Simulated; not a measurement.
Method: DFT PBE, scalar-relativistic, plane waves, PAW. Settings: cutoff 420 eV, Γ-centred meshes spaced at most about 0.3 Å⁻¹, and about 0.25 Å⁻¹ or finer for metals (2π included), Gaussian smearing. No spin polarisation.

These are static total energies at zero pressure.

Compare these two cells of La₃NO₂, each relaxed at this level.

A.

```cif
data_structure
_symmetry_space_group_name_H-M 'I4/mmm'
_symmetry_Int_Tables_number 139
_cell_length_a 3.6941
_cell_length_b 3.6941
_cell_length_c 15.5469
_cell_angle_alpha 90.000
_cell_angle_beta 90.000
_cell_angle_gamma 90.000
_cell_volume 212.15
loop_
_atom_site_label
_atom_site_type_symbol
_atom_site_symmetry_multiplicity
_atom_site_Wyckoff_symbol
_atom_site_fract_x
_atom_site_fract_y
_atom_site_fract_z
_atom_site_occupancy
La1 La 4 e 0.50000 0.50000 0.33537 1
La2 La 2 b 0.50000 0.50000 0.00000 1
N1 N 2 a 0.00000 0.00000 0.00000 1
O1 O 4 e 0.50000 0.50000 0.16592 1
```

B.

```cif
data_structure
_symmetry_space_group_name_H-M 'Immm'
_symmetry_Int_Tables_number 71
_cell_length_a 3.6800
_cell_length_b 5.2092
_cell_length_c 11.0561
_cell_angle_alpha 90.000
_cell_angle_beta 90.000
_cell_angle_gamma 90.000
_cell_volume 211.95
loop_
_atom_site_label
_atom_site_type_symbol
_atom_site_symmetry_multiplicity
_atom_site_Wyckoff_symbol
_atom_site_fract_x
_atom_site_fract_y
_atom_site_fract_z
_atom_site_occupancy
La1 La 2 d 0.00000 0.50000 0.00000 1
La2 La 4 j 0.00000 0.50000 0.66323 1
N1 N 2 a 0.00000 0.00000 0.00000 1
O1 O 4 i 0.00000 0.00000 0.66395 1
```

Task: Which placement of the atoms is lower in energy, and by how much?

Result: B is lower, by 20 meV/atom. The two share one framework of sites and differ in which element sits where. A has N and O ordered on rock salt sites, space group I4/mmm (No. 139), 17.7 Å³/atom and no gap on its mesh; B has N and O ordered on rock salt sites, space group Immm (No. 71), 17.7 Å³/atom and no gap. Counting N or O atoms around La (for each partner element, those within 1.25 times its shortest distance or 1.15 times the sum of covalent radii, where it is the nearest in units of that sum or under 1.3), A and B both have La 6. In A, around La on a site of symmetry 4mm lie 1 N at 2.56 Å and 5 O at 2.61–2.63 Å; around N lie 6 La at 2.56–2.61 Å; O is surrounded by 6 La at 2.58–2.63 Å; 1 more site not described. In B, La on a site of symmetry mmm has 4 O at 2.58 Å and 2 N at 2.60 Å; N is surrounded by 6 La at 2.58–2.60 Å; O is surrounded by 6 La at 2.58–2.65 Å; 1 more site not described. Both come from invented guesses.

The k mesh leaves some 4 meV/atom of noise in the energy of each metallic cell. Cells relaxed within their symmetry can be saddle points.
